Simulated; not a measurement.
**PaO (rocksalt): equation of state and elastic constants**

An exercise on one series of results from a longer session: the logs are not shown, and one member is left open.

Computed with an electronic-structure code (DFT PBE+U (U_eff = 3 eV on Pa 5f), scalar-relativistic, plane waves, PAW, unless a step's input says otherwise).

4 further runs of the same task are left out: 2 that didn't finish, 2 set aside as unsound or not needed.

### The structure to begin with

The structure is cubic, space group Fm-3m (No. 225). Conventional cell: a = 5.036 Å, b = 5.036 Å, c = 5.036 Å, α = 90.00°, β = 90.00°, γ = 90.00°. Around Pa (site symmetry m-3m) lie 6 O at 2.52 Å. O (site symmetry m-3m) has 6 Pa at 2.52 Å as nearest neighbours.

As a file:

```
Pa O
1.0
     0.00000    2.51802    2.51802
     2.51802    0.00000    2.51802
     2.51802    2.51802    0.00000
Pa O
1 1
Direct
  0.50000 0.50000 0.50000
  0.00000 0.00000 0.00000
```

An earlier run at PBE+U (U_eff = 3 eV on Pa 5f) left this cell at 15.965 Å³/atom and -0.06 GPa (10×10×10 mesh).

Volume factors to run: 0.980, 1.020, 0.960, 1.040, 1.070, 1.100, 0.945.

Set-up of the first run:

Contents of input.yaml:

```yaml
crystal:
  lattice:
    - [0.0, 2.5011158115, 2.5011158115]
    - [2.5011158115, 0.0, 2.5011158115]
    - [2.5011158115, 2.5011158115, 0.0]
  atoms:
    - { symbol: Pa, position: [0.5, 0.5, 0.5], spin: 0.96 }
    - { symbol: O, position: [0.0, 0.0, 0.0] }
basis:
  ecutwfc: 420
  ecutrho_ratio: 4
kpoints:
  mp_grid: { grid: [10, 10, 10] }
hamiltonian:
  xc: pbe
  hubbard:
    sites:
      - { species: Pa, l: f, u_eff: 3.0, starting_ns: start.occupation_matrices }
    ns_hold: { iters: 6 }
scf:
  occupations: { method: gaussian, width: 0.05 }
  lower_state_search: "off"
output:
  forces: true
  stress: true
  eigenvalues: true
  populations: true
  hubbard: { sites: [{ species: Pa, l: f }] }
magnetization:
  spin_polarized: true
```

start.occupation_matrices holds the open shells' occupation matrices from the neighbouring geometry.

Run with:

```bash
$ dft run input.yaml --threads 2 --pin off --max-ram 2662MiB --backend cpu --events-out ev --progress --plain --runs-dir out
```

Steps of the session up to this table: At 0.980 of the relaxed volume; Volume × 1.020; At 0.960 of the relaxed volume; At 1.040 of the relaxed volume; Volume × 1.070; At 1.100 of the relaxed volume; Volume × 0.945.

One of the session's tables, all rows but one given; the rest of the session is left out.

It belongs to the step «Energy and pressure against volume». 

| volume (Å³/atom) | energy (meV/atom) | pressure (GPa) | moment of atom 1 (μB) |
| --- | --- | --- | --- |
| 15.087 | 26.84 | 10.43 | 0.85 |
| 15.327 | 13.71 | 7.21 | 0.86 |
| 15.646 | 3.13 | 3.41 | 0.87 |
| 15.965 | 0.00 | -0.06 | 0.87 |
| 16.285 | 2.96 | -2.74 | 0.88 |
| 16.604 | 10.87 | -5.37 | 0.88 |
| 17.083 | ? | ? | ? |
| 17.562 | 63.62 | -11.91 | 0.88 |

Estimate the missing values for volume (Å³/atom) = 17.083.

Worked estimate for «energy (meV/atom)». A straight line through the neighbours (16.604, 10.87) and (17.562, 63.62) gives 10.87 + (63.62 − 10.87) × (17.083 − 16.604) / (17.562 − 16.604) = 37.24; a parabola fitted to 3 rows on both sides gives 31.81.

As computed: energy (meV/atom): 32.71; pressure (GPa): -8.88; moment of atom 1 (μB): 0.88. In «energy (meV/atom)» the line misses by +4.53 and the parabola by -0.90.

Limits of these values: Warnings in the runs' records: filled band counts differ across k points, stability check not made, symmetry narrowed by occupation matrices.

Run times: 9 of the runs behind this (inputs of 2 atoms) took 8.8 to 76 s of wall time each (median 12 s), on 2 threads (processor not recorded). Of these: PBE+U single point (7 runs), 8.8 to 14 s each; PBE+U elastic-constant run, 76 s. Each time covers all that its run computed. The program was a development build.
